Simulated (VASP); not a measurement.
# Si2N (P6/mmm) in VASP: a series of runs, part 2 of 2

VASP 6.6.1.

## Step 4: Single point, PBE

Contents of INCAR:

```
  ALGO = Fast
  EDIFF = 1E-6
  ENCUT = 520
  GGA = PE
  ISIF = 2
  ISMEAR = -5
  LASPH = True
  LCHARG = True
  LELF = True
  LREAL = False
  LVHAR = True
  LWAVE = False
  NBANDS = 14
  NELM = 100
  PREC = Accurate
  SIGMA = 0.1
```

Contents of KPOINTS:

```
k-points
0
Gamma
  6 6 5
```

Contents of POSCAR:

```
Si2N
1.0
    3.3986730000      0.0000000000      0.0000000000
   -1.6993370000      2.9433380000      0.0000000000
    0.0000000000      0.0000000000      3.5885750000
Si N
2 1
Direct
    0.3333000000      0.6667000000      0.5000000000
    0.6666000000      0.3333000000      0.5000000000
    0.0000000000      0.0000000000      0.0000000000
```

Potentials or basis: VASP PAW PBE potentials, release 64 (Si, N).

Started as:

```console
$ cat potpaw_PBE.64/Si/POTCAR potpaw_PBE.64/N/POTCAR > POTCAR
$ mpirun -np 1 vasp_std > vasp.out
```

OUTCAR:

```text
EDIFF = 1E-6
   ENCUT = 520
   GGA = PE
   ISIF = 2
   ISMEAR = -5
   LASPH = True
   LREAL = False
   NELM = 100
   PREC = Accurate

 ion  position               nearest neighbor table
   1  0.333  0.667  0.500-   2 1.96   2 1.96   2 1.96
   2  0.667  0.333  0.500-   1 1.96   1 1.96   1 1.96
   3  0.000  0.000  0.000-

  LATTYP: Found a hexagonal cell.
 ALAT       =     3.3986730000
 C/A-ratio  =     1.0558753372

  Lattice vectors:

 A1 = (   3.3986730000,   0.0000000000,   0.0000000000)
 A2 = (  -1.6993370000,   2.9433380000,   0.0000000000)
 A3 = (   0.0000000000,   0.0000000000,   3.5885750000)

Analysis of symmetry for initial positions (statically):
=====================================================================
 Subroutine PRICEL returns:
 Original cell was already a primitive cell.

 Routine SETGRP: Setting up the symmetry group for a
 hexagonal supercell.

 Subroutine GETGRP returns: Found  4 space group operations
 (whereof  4 operations were pure point group operations)
 out of a pool of 24 trial point group operations.

The static configuration has the point symmetry C_2v.

Analysis of symmetry for dynamics (positions and initial velocities):
=====================================================================
 Subroutine PRICEL returns:
 Original cell was already a primitive cell.

 Routine SETGRP: Setting up the symmetry group for a
 hexagonal supercell.

 Subroutine GETGRP returns: Found  4 space group operations
 (whereof  4 operations were pure point group operations)
 out of a pool of 24 trial point group operations.

The dynamic configuration has the point symmetry C_2v.

 Subroutine INISYM returns: Found  4 space group operations
 (whereof  4 operations are pure point group operations),
 and found     1 'primitive' translations

----------------------------------------------------------------------------------------

                                     Primitive cell

  volume of cell :      35.8981

  direct lattice vectors                    reciprocal lattice vectors
     3.398673000  0.000000000  0.000000000     0.294232484  0.169875205  0.000000000
    -1.699337000  2.943338000  0.000000000     0.000000000  0.339750311  0.000000000
     0.000000000  0.000000000  3.588575000     0.000000000  0.000000000  0.278662143

  length of vectors
     3.398673000  3.398673980  3.588575000     0.339750409  0.339750311  0.278662143

  position of ions in fractional coordinates (direct lattice)
     0.333300000  0.666700000  0.500000000
     0.666600000  0.333300000  0.500000000
     0.000000000  0.000000000  0.000000000

  ion indices of the primitive-cell ions
   primitive index   ion index
                 1           1
                 2           2
                 3           3

----------------------------------------------------------------------------------------

 KPOINTS: k-points

Automatic generation of k-mesh.
 Grid dimensions read from file:
[... 26 lines left out ...]
  0.000000  0.166667  0.000000      2.000000
  0.333333 -0.000000  0.000000      4.000000
  0.000000  0.333333  0.000000      2.000000
  0.500000  0.000000  0.000000      2.000000
[... 16 lines left out ...]
  0.333333  0.166667  0.200000      8.000000
 -0.166667  0.500000  0.200000      8.000000
 [... further k-points ...]
   k-points           NKPTS =     39   k-points in BZ     NKDIM =     39   number of bands    NBANDS=     14
   number of dos      NEDOS =    301   number of ions     NIONS =      3
   total plane-waves  NPLWV =  21952
   dimension x,y,z NGX =    28 NGY =   28 NGZ =   28
   dimension x,y,z NGXF=    56 NGYF=   56 NGZF=   56
   ions per type =               2   1
   NGX,Y,Z   is equivalent  to a cutoff of  13.70, 13.70, 12.97 a.u.
   NGXF,Y,Z  is equivalent  to a cutoff of  27.39, 27.39, 25.94 a.u.
 SYSTEM =  unknown system
   PREC   = accura    normal or accurate (medium, high low for compatibility)
   ISTART =      0    job   : 0-new  1-cont  2-samecut
   ICHARG =      2    charge: 1-file 2-atom 10-const
   ISPIN  =      1    spin polarized calculation?
   LNONCOLLINEAR =      F non collinear calculations
   LSORBIT =      F    spin-orbit coupling
   LASPH  =      T    aspherical Exc in radial PAW
   ENCUT  =  520.0 eV  38.22 Ry    6.18 a.u.   6.32  6.32  6.67*2*pi/ulx,y,z
   NELM   =    100;   NELMIN=  2; NELMDL= -5     # of ELM steps
   EDIFF  = 0.1E-05   stopping-criterion for ELM
   LREAL  =      F    real-space projection
   EDIFFG = 0.1E-04   stopping-criterion for IOM
   NSW    =      0    number of steps for IOM
   IBRION =     -1    ionic relax: 0-MD 1-quasi-New 2-CG
   NFREE  =      0    steps in history (QN), initial steepest desc. (CG)
   ISIF   =      2    stress and relaxation
   ISYM   =      2    0-nonsym 1-usesym 2-fastsym
   POTIM  = 0.5000    time-step for ionic-motion
   TEBEG  =    0.0;   TEEND  =   0.0 temperature during run
   PSTRESS=    0.0 pullay stress
   NELECT =      13.0000    total number of electrons
   NUPDOWN=      -1.0000    fix difference up-down
   EMIN   =  10.00;   EMAX   =-10.00  energy-range for DOS
   EFERMI =   0.00;   METHOD = LEGACY
   ISMEAR =    -5;   SIGMA  =   0.10  broadening in eV -4-tet -1-fermi 0-gaus
   EFERMI_NEDOS =   21; number of points for ismear=-14 and -15
   IALGO  =     68    algorithm
   IMIX   =      4    mixing-type and parameters
     AMIX     =   0.40;   BMIX     =  1.00
     AMIX_MAG =   1.60;   BMIX_MAG =  1.00
  volume/ion in A,a.u.               =      11.97        80.75
  Fermi-wavevector in a.u.,A,eV,Ry     =   1.166896  2.205113 18.526318  1.361646
  Thomas-Fermi vector in A             =   2.303403
   LORBIT       =      0    0 simple, 1 ext, 2 COOP (PROOUT), +10 PAW based schemes
   GGA     = PE    functional components
   LHFCALC =     F    Hartree Fock is set to
   AEXX    =    0.0000 exact exchange contribution
   IVDW    =     0    specifies the selected vdW correction
   LEPSILON=     F    determine dielectric tensor
   LRPA    =     F    only Hartree local field effects (RPA)
 non-spin polarized calculation
 RMM-DIIS sequential band-by-band and
 Fermi weights with tetrahedron method with Bloechl corrections
  energy-cutoff  :      520.00
  volume of cell :       35.90
 maximum number of plane-waves:       985
 NGX is ok and might be reduce to    28
   NGX = 13   NGY = 13   NGZ = 13

 number of electron      13.0000000 magnetization

 Free energy of the ion-electron system (eV)
  ---------------------------------------------------
  ext. energy  EPLUGINS =         0.00000000
  ---------------------------------------------------
  free energy    TOTEN  =       -11.97213524 eV

  energy without entropy =      -11.97213524  energy(sigma->0) =      -11.97213524

 E-fermi :   8.1508     XC(G=0): -11.1969

 val. band max:        8.1415075407   @ k =   0.1667   0.1667   0.0000
 cond. band min:       8.2134009977   @ k =   0.1667   0.0000   0.2000
 fundamental gap:      0.0718934570
 Fermi energy:         8.1508375278

 k-point     1 :       0.0000    0.0000    0.0000
  band No.  band energies     occupation
      1      -7.5155      2.00000
      2      -0.8708      2.00000
      3       3.6830      2.00000
      4       6.6949      2.00000
      5       6.6954      2.00000
      6       6.9342      2.00000
      7       6.9410      2.75263
      8      11.9429      0.00000
      9      12.5256      0.00000
     10      13.3301      0.00000
     11      13.8094      0.00000
     12      13.8129      0.00000
     13      19.4589      0.00000
     14      19.4635      0.00000
[... 377 lines left out ...]
      1      -5.1710      2.00000
      2      -1.8119      2.00000
      3       0.7351      2.00000
      4       3.0792      2.00000
      5       5.6197      2.00000
      6       7.2942      2.00000
      7       7.5373      1.86580
      8      11.1754      0.00000
      9      11.7296      0.00000
     10      12.9682      0.00000
     11      16.3676      0.00000
     12      17.5387      0.00000
     13      18.6058      0.00000
     14      20.3228      0.00000

 [... further k-points ...]
[... 5 lines left out ...]
  --------------------------------------------------------------------------------------
  -------------------------------------------------------------------------------------
  Total       20.3634142     20.3546981     -3.5202371     -0.0000035      0.0000000      0.0000000
  in kB      908.8446012    908.4555920   -157.1125753     -0.0001543      0.0000000      0.0000000
  external PRESSURE =     553.3958727 kB  Pullay stress =       0.0000000 kB

 VOLUME and BASIS-vectors are now :
 -----------------------------------------------------------------------------
  energy-cutoff  :      520.00
  volume of cell :       35.90
      direct lattice vectors                 reciprocal lattice vectors
     3.398673000  0.000000000  0.000000000     0.294232484  0.169875205  0.000000000
    -1.699337000  2.943338000  0.000000000     0.000000000  0.339750311  0.000000000
     0.000000000  0.000000000  3.588575000     0.000000000  0.000000000  0.278662143

 POSITION                                       TOTAL-FORCE (eV/Angst)
 -----------------------------------------------------------------------------------
     -0.00017      1.96232      1.79429         0.000031     -0.055197      0.000000
      1.69917      0.98101      1.79429         0.000031      0.055197      0.000000
      0.00000      0.00000      0.00000        -0.000062      0.000000      0.000000
 -----------------------------------------------------------------------------------
    total drift:                               -0.000000     -0.000000     -0.000000

  FREE ENERGIE OF THE ION-ELECTRON SYSTEM (eV)
  ---------------------------------------------------
  free  energy   TOTEN  =       -11.9721352396 eV

  energy  without entropy=      -11.9721352396  energy(sigma->0) =      -11.97213524
```

OSZICAR:

```text
N       E                     dE             d eps       ncg     rms          rms(c)
DAV:   1     0.249682824148E+02    0.24968E+02   -0.53682E+03  1092   0.784E+02
DAV:   2    -0.110981544857E+02   -0.36066E+02   -0.32817E+02  1492   0.134E+02
DAV:   3    -0.125426862841E+02   -0.14445E+01   -0.14278E+01  1326   0.246E+01
DAV:   4    -0.125514985527E+02   -0.88123E-02   -0.88049E-02  1230   0.219E+00
DAV:   5    -0.125515726379E+02   -0.74085E-04   -0.74345E-04  1338   0.199E-01    0.804E+00
RMM:   6    -0.121312572270E+02    0.42032E+00   -0.33854E-01  1094   0.312E+00    0.483E+00
RMM:   7    -0.119989002414E+02    0.13236E+00   -0.12320E-01  1110   0.204E+00    0.227E+00
RMM:   8    -0.119734652470E+02    0.25435E-01   -0.67990E-02  1159   0.157E+00    0.396E-01
RMM:   9    -0.119725828790E+02    0.88237E-03   -0.69877E-03  1132   0.664E-01    0.140E-01
RMM:  10    -0.119722159103E+02    0.36697E-03   -0.74645E-04  1224   0.207E-01    0.956E-02
RMM:  11    -0.119721032310E+02    0.11268E-03   -0.13801E-04  1212   0.921E-02    0.628E-02
RMM:  12    -0.119720877906E+02    0.15440E-04   -0.37365E-05  1201   0.453E-02    0.196E-02
RMM:  13    -0.119721289227E+02   -0.41132E-04   -0.88065E-06  1218   0.196E-02    0.202E-02
RMM:  14    -0.119721395999E+02   -0.10677E-04   -0.16436E-06   894   0.912E-03    0.800E-03
RMM:  15    -0.119721356336E+02    0.39662E-05   -0.42557E-07   681   0.424E-03    0.454E-02
RMM:  16    -0.119721352396E+02    0.39400E-06   -0.18024E-07   629   0.530E-03
   1 F= -.11972135E+02 E0= -.11972135E+02  d E =0.000000E+00
```

stdout:

```text
POSCAR found type information on POSCAR SiN
 POSCAR found :  2 types and       3 ions
 scaLAPACK will be used
 LDA part: xc-table for (Slater+PW92), standard interpolation
 POSCAR, INCAR and KPOINTS ok, starting setup
 FFT: planning ... GRIDC
 FFT: planning ... GRID_SOFT
 FFT: planning ... GRID
 WAVECAR not read
 entering main loop
 -----------------------------------------------------------------------------
|                                                                             |
|           W    W    AA    RRRRR   N    N  II  N    N   GGGG   !!!           |
|           W    W   A  A   R    R  NN   N  II  NN   N  G    G  !!!           |
|           W    W  A    A  R    R  N N  N  II  N N  N  G       !!!           |
|           W WW W  AAAAAA  RRRRR   N  N N  II  N  N N  G  GGG   !            |
|           WW  WW  A    A  R   R   N   NN  II  N   NN  G    G                |
|           W    W  A    A  R    R  N    N  II  N    N   GGGG   !!!           |
|                                                                             |
|     Tetrahedron method does not include variations of the Fermi             |
|     occupations, so forces and stress will be inaccurate. We suggest        |
|     using a different smearing scheme ISMEAR = 1 or 2 for metals in         |
|     relaxations.                                                            |
|                                                                             |
 -----------------------------------------------------------------------------
```

Wall time 32 s (1 thread of Intel Xeon Platinum 8488C (Sapphire Rapids), shared host); peak memory 0.15 GiB.

Results:

* Free energy: -11.9721 eV
* Pressure: 55.3 GPa
* Largest force: 0.055 eV/Å
* Band gap on the k mesh: none (metal or under the smearing width)

Forces in eV/Å, atoms in the order of the input:
```
Si   0.000 -0.055  0.000
Si   0.000  0.055  0.000
N    0.000  0.000  0.000
```

Levels at points of the mesh, in eV from the Fermi level:
```tsv
k point	band 2	band 3	band 4	band 5	band 6	band 7	band 8	band 9	band 10	band 11
(0.00, 0.00, 0.00)	-9.02	-4.47	-1.46	-1.46	-1.22	-1.21	3.79	4.37	5.18	5.66
(0.50, 0.00, 0.00)	-10.63	-6.51	-4.28	-2.21	-0.52	0.62	1.26	1.75	5.21	8.75
(0.00, 0.50, 0.00)	-10.63	-6.52	-4.28	-2.21	-0.52	0.62	1.26	1.75	5.20	8.75
```

Caveat: the pressure on the cell as given is tens of GPa; tetrahedron occupations give inexact forces and stress in metals.
